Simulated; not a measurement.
Method: DFT PBE, scalar-relativistic, plane waves, PAW. Settings of the last relaxation (8-atom cell): 420 eV, 8×8×4 k points, Gaussian smearing of 0.02 eV, no spin polarisation.

The zero of energy is the elements' standard structures at the same level; no fitted shifts are applied.

**Question.** Give a relaxed trial structure of a tetragonal semiconductor with formula Cd₄Se₃S, with a gap near 0.6 eV, a formation energy near −0.64 eV/atom and about 29 Å³ per atom, in a cell of 8 atoms.

**Answer.** Cd₄Se₃S, space group P-4m2 (No. 115). Cd on its first site is surrounded by 2 S at 2.59 Å and 2 Se at 2.67 Å; Cd on its second site has 4 Se at 2.68 Å; Se on a site of symmetry 2mm has 4 Cd at 2.67–2.68 Å; around S lie 4 Cd at 2.59 Å; 1 more site not described.

```xyz
8
Lattice="4.3365 0.0000 0.0000 0.0000 4.3365 0.0000 0.0000 0.0000 12.2326" Properties=species:S:1:pos:R:3 pbc="T T T"
Cd    2.1683    0.0000   10.8179
Cd    0.0000    2.1683    1.4147
Cd    2.1683    0.0000    4.5463
Cd    0.0000    2.1683    7.6863
Se    2.1683    2.1683    2.9795
Se    0.0000    0.0000    6.1163
Se    2.1683    2.1683    9.2531
S     0.0000    0.0000    0.0000
```

- Volume per atom: 28.75 Å³
- Density: 5.19 g/cm³
- Formation energy: −0.635 eV/atom
- Gap on the 8×8×4 mesh of the 8-atom cell: 0.59 eV

The cell was found from a structure generator's guess, not taken from experiment. Other answers may fit too; this one was computed.

Kohn–Sham gaps at this level usually fall short of measured ones. The reference forms of S and Se are held partly by dispersion forces, which this level lacks. A structure relaxed within its symmetry needn't be a true minimum.

Wall-clock times with 8 atoms in the input, where recorded: PBE single point, 25 s; PBE cell relaxation (2 runs), 2.2 to 9.4 min each. They ran on one thread of AMD EPYC (Zen 3). Launch command: `dft run input.yaml --threads 1 --pin off --max-ram 2560MiB --backend cpu --events-out ev --progress --plain --runs-dir out`. The times give a sense of scale, and aren't a controlled comparison. The hosts were shared, and the program was a development build.
